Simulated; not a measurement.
# CoH₄I₂O₂: single run

Input:

```yaml
crystal:
  lattice:
    - [3.96928553, 4.66423367, 0.0]
    - [3.96928553, -4.66423367, 0.0]
    - [0.51340208, 0.0, -3.85800871]
  atoms:
    - { symbol: Co, position: [0.0, 0.0, 0.0] }
    - { symbol: I, position: [0.2373, 0.2373, 0.4418] }
    - { symbol: I, position: [0.7627, 0.7627, 0.5582] }
    - { symbol: O, position: [0.2378, 0.7622, 0.0] }
    - { symbol: O, position: [0.7622, 0.2378, 0.0] }
    - { symbol: H, position: [0.376155, 0.759709, 0.818848] }
    - { symbol: H, position: [0.240291, 0.623845, 0.181152] }
    - { symbol: H, position: [0.623845, 0.240291, 0.181152] }
    - { symbol: H, position: [0.759709, 0.376155, 0.818848] }
  symmetry: { tolerance: 0.0003 }
kpoints:
  mp_grid: { grid: [4, 4, 6], shift: [0, 0, 0] }
magnetization:
  spin_polarized: false
scf:
  occupations: { method: fermi_dirac }
hamiltonian:
  pseudopotentials: { kind: paw }
  xc: lda
basis:
  ecutwfc: 420
output:
  forces: true
  stress: true
  eigenvalues: true
```

Run with:

```bash
dft run input.yaml --threads 1 --pin off --max-ram 2560MiB --backend cpu --events-out ev --progress --plain --runs-dir out
```

Origin of the cell: a known structure type with other elements, at an estimated volume, so it need not be a known compound.

The smearing width isn't typed, so it takes its default of 0.1 eV.

Output (shortened):

```
Pseudopotentials: kind: paw
Pseudopotential: Co, paw, valence charge 17, recommended cutoff 420 eV (normal), Co.paw
Pseudopotential: I, paw, valence charge 17, recommended cutoff 420 eV (normal), I.paw
Pseudopotential: O, paw, valence charge 6, recommended cutoff 420 eV (normal), O.paw
Pseudopotential: H, paw, valence charge 1, recommended cutoff 420 eV (normal), H.paw
Functional definition: SPW92
  exchange = slater_x
  correlation = pw_c
Crystal: 9 atoms, lattice volume = 142.852 Å³
Basis set: ecut = 420 eV, 2791 PW (Γ)
Bands: 43, of which v1, the nominal top of the filled ones, is band 34 counted from 1 (33 counted from 0)
Symmetry: 4 space group operations
Space group: C2/m (ITA 12), of the structure as read, at distance tolerance 1.6e-3 Å
k-points: 34 of 96
[… 11 lines left out …]
Initial density: superposition of atomic densities (neutral atoms: chi_scale 0, normalization atom), corrected by the library's trained network
Functional: x = slater, c = lda
SCF iter   1: F=—  HF=-20946.933135 eV  Δρ=8.93e-3  dr2=5.74e-2  defer=47
SCF iter   2: F=—  HF=-20946.926756 eV  Δρ=6.63e-3  dr2=2.82e-2  defer=87
SCF iter   3: F=—  HF=-20946.919150 eV  Δρ=5.14e-3  dr2=1.23e-2  defer=87
SCF iter   4: F=—  HF=-20946.916640 eV  Δρ=2.11e-3  dr2=3.94e-3  defer=87
SCF iter   5: F=—  HF=-20946.916080 eV  Δρ=1.00e-3  dr2=1.17e-3  defer=87
SCF iter   6: F=—  HF=-20946.915998 eV  Δρ=6.00e-4  dr2=3.81e-4  defer=87
SCF iter   7: F=—  HF=-20946.915962 eV  Δρ=2.79e-4  dr2=8.62e-5  defer=87
SCF iter   8: F=—  HF=-20946.915963 eV  Δρ=1.53e-4  dr2=2.17e-5  defer=82
SCF iter   9: F=—  HF=-20946.915961 eV  Δρ=4.78e-5  dr2=2.36e-6  defer=82
SCF iter  10: F=—  HF=-20946.915961 eV  Δρ=2.85e-5  dr2=5.82e-7  defer=82
SCF iter  11: F=-20946.915961 eV  HF=-20946.915961 eV  Δρ=1.12e-5  dr2=7.10e-8
SCF 1 converged in 11 iterations: F = -20946.915961 eV  dr2 = 7.10e-8
SCF converged after 11 iterations
Free energy (F): -20946.915961 eV
Harris-Foulkes:  -20946.915961 eV  (|F-HF|=3.74e-8)
Internal energy: -20946.732475 eV  (E = F + TS)
E sigma→0 (E₀):  -20946.824218 eV
Entropy (-TS):   -0.183486 eV (-20.387 meV/atom)
Fermi energy:    4.998186 eV
--- Per-component energies (eV) ---
  E_band       = -1343.237562
  E_kinetic    = 1218.739782
  E_local      = -10229.884463  (includes V_loc(G=0)·N_el)
  E_nonlocal   = 403.881915
  E_hartree    = 4678.267354
  E_xc         = -583.067727
  E_vxc        = -682.145677  (∫ρ·V_xc dr)
  E_paw        = -11072.335973  (= ΣΔE_a)
  E_vpaw       = -1410.379482  (= ΣTr[D̂ρ^β])
  E_aug_tail   = 0.000890  (compensation charges beyond the density's cutoff)
  E_ewald      = -5364.508776
  E_core_change = 2.174524  (= ΣΔE_core)
  E_smearing   = -0.183486  (= −TS)
  Σ components = -20946.915961   (vs F -20946.915961, Δ=0.00e0)
--- Forces (eV/Å), atoms counted from 1 ---
  atom   1  Co     0.000000     0.000000     0.000000
  atom   2  I     -0.809554     0.000000    -0.050840
  atom   3  I      0.809554     0.000000     0.050840
  atom   4  O      0.000000     1.914878     0.000000
  atom   5  O      0.000000    -1.914878     0.000000
  atom   6  H     -0.715532    -1.568555    -1.369623
  atom   7  H      0.715532    -1.568555     1.369623
  atom   8  H      0.715532     1.568555     1.369623
  atom   9  H     -0.715532     1.568555    -1.369623
  max |Σ_I F_I| component: 4.44e-16 eV/Å
--- Stress (GPa, compression-positive) ---
       -7.120773       0.000000      -2.757729
        0.000000     -11.572210       0.000000
       -2.757730       0.000000      -9.075541
  P = ⅓ Tr σ = -9.2562 GPa (-92.562 kbar)
```

Caveats: no spin polarisation, so a magnetic state may lie lower; no spin-orbit coupling, though heavy elements are present.

Time: 4.6 s on 1 thread of AMD EPYC 9R45 (Zen 5), with other jobs on the host, peak memory 0.54 GiB, from the program's own first density.
